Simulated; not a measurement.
Theory: DFT PBE, scalar-relativistic, plane waves, PAW. Settings: cutoff 420 eV, Γ-centred meshes spaced at most about 0.3 Å⁻¹, and about 0.25 Å⁻¹ or finer for metals (2π included), Gaussian smearing. No spin polarisation.

All energies are static (0 K, no zero-point motion).

Task: Order these relaxed structures of CaHf3 by energy, lowest first, with the energy over the lowest of them.
A. Space group Fm-3m (No. 225), cubic, a = 7.307 Å. Ca is surrounded by 8 Hf at 3.16 Å and 6 Hf at 3.65 Å; Hf on a site of symmetry -43m has 4 Ca at 3.16 Å, 4 Hf at 3.16 Å and 6 Hf at 3.65 Å; Hf on a site of symmetry m-3m is surrounded by 8 Hf at 3.16 Å and 6 Ca at 3.65 Å.
B. Space group Pm-3m (No. 221), cubic, a = 4.608 Å. Ca has 12 Hf at 3.26 Å; around Hf lie 4 Ca at 3.26 Å and 8 Hf at 3.26 Å.
C. Space group P6_3/mmc (No. 194), hexagonal, a = 5.060 Å, c = 9.359 Å. Around Ca lie 3 Hf at 2.92 Å and 8 Hf at 3.21–3.27 Å; Hf on a site of symmetry -6m2 has 3 Ca at 2.92 Å and 6 Hf at 3.27 Å; around Hf on a site of symmetry 3m lie 1 Hf at 2.95 Å, 4 Ca at 3.21–3.27 Å and 6 Hf at 3.27–3.40 Å.

Result: B (0 meV/atom), A (119 meV/atom), C (397 meV/atom). Forms: B Cu3Au (L1_2) type, Pm-3m; A BiF3 (D0_3) type, Fm-3m; C Na3As type, P6_3/mmc. Counting all near atoms (those within 1.25 times the shortest distance at each site; a plus sign parts nearer from farther groups; a slash parts the counts of unlike sites): B has Ca 12, Hf 12; A has Ca 8+6, Hf 8+6; C has Ca 11, Hf 3+6/11. All come from invented guesses. Even the lowest of the cells shown lies +0.41 eV/atom against the elements.

These runs have no spin–orbit coupling, which can matter for Hf. Cells relaxed within their symmetry can be saddle points. Some candidate types were left out of the draw beforehand, so a known form may be missing.
